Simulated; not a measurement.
Mn started on an In site in bixbyite In2O3, 80 atoms, charge +4 (first site at 0.534, 0.500, 0.250 in fractions of the cell)

All numbers come from an electronic-structure code (PAW, plane waves, no spin–orbit coupling) at the single k point (¼, ¼, ¼) without its symmetry partners. The atoms were relaxed with PBEsol in a fixed cell; other functionals are single points on those atoms unless said otherwise. The valence top and gap of the host come from its small cell on a dense mesh, with the band extrema sought between the mesh points, lined up by the mean potential, PBEsol gap 1.04 eV, HSE06 gap 2.59 eV. The charge correction uses an assumed dielectric constant of 9.

Relaxed structure:

```
CELL_PARAMETERS angstrom
10.16144 0.00000 0.00000
0.00000 10.16144 0.00000
0.00000 0.00000 10.16144
ATOMIC_POSITIONS crystal
In 0.24668 0.24355 0.25190
In 0.47336 0.99999 0.25005
In 0.03469 0.99994 0.75002
In 0.24336 0.47242 0.99192
In 0.75374 0.03113 0.99788
In 0.99865 0.24815 0.46866
In 0.99855 0.75175 0.03139
In 0.03508 0.49996 0.25008
In 0.25111 0.03173 0.50116
In 0.50643 0.24580 0.02940
In 0.75389 0.52323 0.00083
In 0.25109 0.96810 0.99893
In 0.49359 0.24871 0.53929
In 0.53401 0.99983 0.75003
In 0.96751 0.99981 0.25001
In 0.75878 0.25098 0.24000
In 0.75394 0.47631 0.49930
In 0.24352 0.52763 0.50820
In 0.00295 0.75160 0.53579
In 0.00301 0.24821 0.96432
In 0.24667 0.75649 0.24821
In 0.50627 0.75400 0.47058
In 0.24887 0.24753 0.75297
In 0.46837 0.49990 0.75013
In 0.75256 0.75226 0.75547
In 0.24879 0.75230 0.74715
In 0.75867 0.74860 0.26004
In 0.75269 0.24745 0.74462
In 0.96455 0.49996 0.75002
In 0.75371 0.96856 0.50212
In 0.49358 0.75118 0.96096
O 0.39616 0.15791 0.38101
O 0.57323 0.38605 0.35270
O 0.11031 0.15410 0.61851
O 0.39828 0.41076 0.16543
O 0.39821 0.59003 0.33469
O 0.62321 0.11155 0.15354
O 0.15393 0.38028 0.38886
O 0.34410 0.38099 0.61724
O 0.15372 0.61967 0.11121
O 0.12045 0.34723 0.11739
O 0.11952 0.10704 0.34827
O 0.35085 0.12222 0.11216
O 0.57392 0.61359 0.14722
O 0.39609 0.84220 0.11905
O 0.84378 0.87855 0.11339
O 0.64755 0.38364 0.11645
O 0.88262 0.10883 0.84448
O 0.65214 0.12093 0.60489
O 0.84386 0.12117 0.38662
O 0.38082 0.10878 0.65536
O 0.88827 0.34937 0.61546
O 0.89635 0.15322 0.11555
O 0.87600 0.39150 0.34551
O 0.87613 0.60838 0.15441
O 0.11018 0.84568 0.88159
O 0.11612 0.61014 0.65573
O 0.11614 0.38958 0.84433
O 0.12065 0.65275 0.38282
O 0.62313 0.88791 0.34641
O 0.11962 0.89300 0.15177
O 0.35094 0.87800 0.38788
O 0.15594 0.88182 0.60870
O 0.34408 0.61889 0.88278
O 0.38943 0.34908 0.89195
O 0.61281 0.15333 0.87777
O 0.15609 0.11808 0.89153
O 0.88828 0.65038 0.88457
O 0.88255 0.89087 0.65562
O 0.65215 0.87881 0.89517
O 0.61277 0.84648 0.62216
O 0.38955 0.65091 0.60838
O 0.89631 0.84656 0.38442
O 0.61656 0.60746 0.86091
O 0.61659 0.39232 0.63933
O 0.38078 0.89111 0.84474
O 0.84477 0.62293 0.61120
O 0.64719 0.61548 0.38348
O 0.84506 0.37701 0.88868
Mn 0.51167 0.50011 0.25024
```

Chemical potentials μ are those of reference phases of the elements at zero temperature by the same functional (the usual solids, diamond for C, grey Sn, and the molecules H2, N2, O2, F2, Cl2, Br2 and S8).

| functional | E(defect) − E(host) − Σ nμ + q·E_VBM (eV) | monopole (eV) | alignment (eV) | formation energy at E_F = VBM (eV) | moment (μB) | wall time, shared host |
| --- | --- | --- | --- | --- | --- | --- |
| PBEsol | -1.70 | 3.57 | -1.32 | 0.55 | 0 (no spin) | 15 s on NVIDIA GB300 (relaxation) |
| HSE06 | -2.57 | 3.57 | -1.11 | -0.11 | 0 (no spin) | 51 s on NVIDIA GB300 |

How does the monopole term follow by hand for this cubic cell?

q²·α·e²/(4πε₀)/(2εL) with the Madelung constant α = 2.837 and e²/4πε₀ = 14.40 eV·Å: 16 × 2.837 × 14.40 / (2 × 9 × 10.161) = 3.57 eV.

HSE06 one-electron levels near the gap (the ten most localised at most), from the host's valence top, not corrected for the charge's images:

| level (eV) | spin | filling | atoms sharing it | element of the atom with most weight |
| --- | --- | --- | --- | --- |
| 0.01 | both | 2.00 | 34.8 | spread |
| 0.05 | both | 2.00 | 37.2 | spread |
| 0.11 | both | 2.00 | 31.7 | spread |
| 0.16 | both | 2.00 | 27.9 | spread |
| 0.20 | both | 2.00 | 36.2 | spread |
| 0.22 | both | 2.00 | 23.1 | O |
| 0.27 | both | 2.00 | 14.2 | O |
| 0.83 | both | 0.00 | 3.7 | Mn |
| 1.23 | both | 0.00 | 3.7 | Mn |
| 2.13 | both | 0.00 | 3.4 | Mn |

The runs had no spin polarisation though PBEsol leaves holes or close levels at the Fermi level; a state of higher spin may be lower.

All elements are taken at their own reference at once; growth conditions shift these energies, within the limits that competing phases set.

One k point and a cell of this size can leave errors of several tenths of an eV in such numbers.
